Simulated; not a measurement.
Input

```yaml
crystal:
  lattice:
    - [12.0, 0.0, 0.0]
    - [0.0, 12.3, 0.0]
    - [0.0, 0.0, 12.6]
  atoms:
    - { symbol: Cl, position: [0.5, 0.5, 0.4201936733] }
    - { symbol: Cl, position: [0.5, 0.5, 0.5798063267] }
hamiltonian:
  xc: revpbe
  pseudopotentials:
    kind: paw
    paw:
      Cl: "pseudopotentials/Cl.paw"
basis:
  ecutwfc: 420
  fft_grid_basis: typed
kpoints:
  mp_grid: { grid: [1, 1, 1], shift: [0, 0, 0] }
magnetization:
  spin_polarized: false
scf:
  occupations: { method: fermi_dirac, width: 0.01 }
```

Output

```
Engine: dft, x86_64-unknown-linux-gnu
Pseudopotentials: kind: paw
Pseudopotential: Cl, paw, valence charge 7, recommended cutoff 420 eV (normal) 
Functional definition: revPBE
  parameter kappa = 1.245
  parameter beta = 0.06672455060314922
  exchange = pbe_x(kappa = kappa, mu = beta*pi^2/3)
  correlation = pbe_c(beta = beta)
Crystal: 2 atoms, lattice volume = 1859.760 Å³
Basis set: ecut = 420 eV, 36331 PW (Γ)
Bands: 11, of which v1, the nominal top of the filled ones, is band 7 counted from 1 (6 counted from 0)
Symmetry: 8 space group operations
Space group: Pmmm (ITA 47), of the structure as read, at distance tolerance 1.2e-4 Å
k-points: 1
Non-local potential: Cl, projectors of the file, l = 0: 2, l = 1: 2, l = 2: 2
PAW form: soft (Blöchl's): semilocal exchange-correlation on the pseudo side does not see the compensation charge
PAW frozen core: Cl, regenerated for the run's functional, and the local potential with it (the file was generated under x = pbe(κ = 0.804, μ = 0.2195149727645171), c = pbe(β = 0.06672455060314922))
PAW one-centre angular grid: Cl, 110 points (default); XC on 64 Gauss nodes
Initial density: superposition of atomic densities (neutral atoms: chi_scale 0, normalization atom), corrected by the library's trained network
Initial wavefunctions: pseudopotential atomic-orbital guess
Functional: x = revpbe(κ = 1.245, μ = 0.2195149727645171), c = pbe(β = 0.06672455060314922)
SCF iter   1: F=—  HF=-2164.534535 eV  |F-HF|=—  |Δ(HF+E_count)|=         —  Δρ=3.57e-4  dr2=8.60e-4  ethr=1.77e-3  ⟨swp⟩=8.0  Hψ=85  notcnv=0
SCF iter   2: F=—  HF=-2164.534781 eV  |F-HF|=—  |Δ(HF+E_count)|=   2.47e-4  Δρ=1.68e-4  dr2=1.93e-4  ethr=6.14e-6  ⟨swp⟩=5.0  Hψ=34  notcnv=0
SCF iter   3: F=—  HF=-2164.535113 eV  |F-HF|=—  |Δ(HF+E_count)|=   3.32e-4  Δρ=4.21e-5  dr2=3.97e-5  ethr=1.38e-6  ⟨swp⟩=6.0  Hψ=28  notcnv=0
SCF iter   4: F=—  HF=-2164.535205 eV  |F-HF|=—  |Δ(HF+E_count)|=   9.20e-5  Δρ=6.20e-6  dr2=2.34e-7  ethr=2.84e-7  ⟨swp⟩=5.0  Hψ=24  notcnv=0
iter 5 did not close the SCF: its close was put off for the readings that it lacked (scf_convergence_deferred on its scf_iter line)
SCF iter   5: F=-2164.535206 eV  HF=-2164.535206 eV  |F-HF|=4.06e-8  |Δ(HF+E_count)|=   1.13e-6  Δρ=1.69e-6  dr2=1.49e-8  ethr=1.67e-9  ⟨swp⟩=4.0  Hψ=24  notcnv=0
SCF iter   6: F=-2164.535206 eV  HF=-2164.535206 eV  |F-HF|=1.16e-9  |Δ(HF+E_count)|=   4.29e-8  Δρ=2.66e-7  dr2=6.68e-10  ethr=1.07e-10  ⟨swp⟩=1.0  Hψ=33  notcnv=0
SCF 1 converged in 6 iterations: F = -2164.535206 eV  dr2 = 6.68e-10
SCF converged after 6 iterations
Free energy (F): -2164.535206 eV
Harris-Foulkes:  -2164.535206 eV  (|F-HF|=1.16e-9)
Internal energy: -2164.535206 eV  (E = F + TS)
E sigma→0 (E₀):  -2164.535206 eV
Fermi energy:    -5.594729 eV
--- Per-component energies (eV) ---
  E_band       = -174.654308
  E_kinetic    = 318.867526
  E_local      = -1749.062522  (includes V_loc(G=0)·N_el)
  E_nonlocal   = 56.348715
  E_hartree    = 716.396335
  E_xc         = -212.689896
  E_vxc        = -241.093940  (∫ρ·V_xc dr)
  E_paw        = -1322.771448  (= ΣΔE_a)
  E_vpaw       = 7.493086  (= ΣTr[D̂ρ^β])
  E_aug_tail   = 0.000179  (compensation charges beyond the density's cutoff)
  E_ewald      = 28.438206
  E_core_change = -0.062301  (= ΣΔE_core)
  E_smearing   = -0.000000  (= −TS)
  E_closure    = -0.000000  (closes the sum)
  Σ components = -2164.535206   (vs F -2164.535206, Δ=0.00e0)
```

Timing: a run of the calculation behind this (2 atoms in its input) took 2 s of wall time on 4 threads (processor not recorded). The program was a development build.
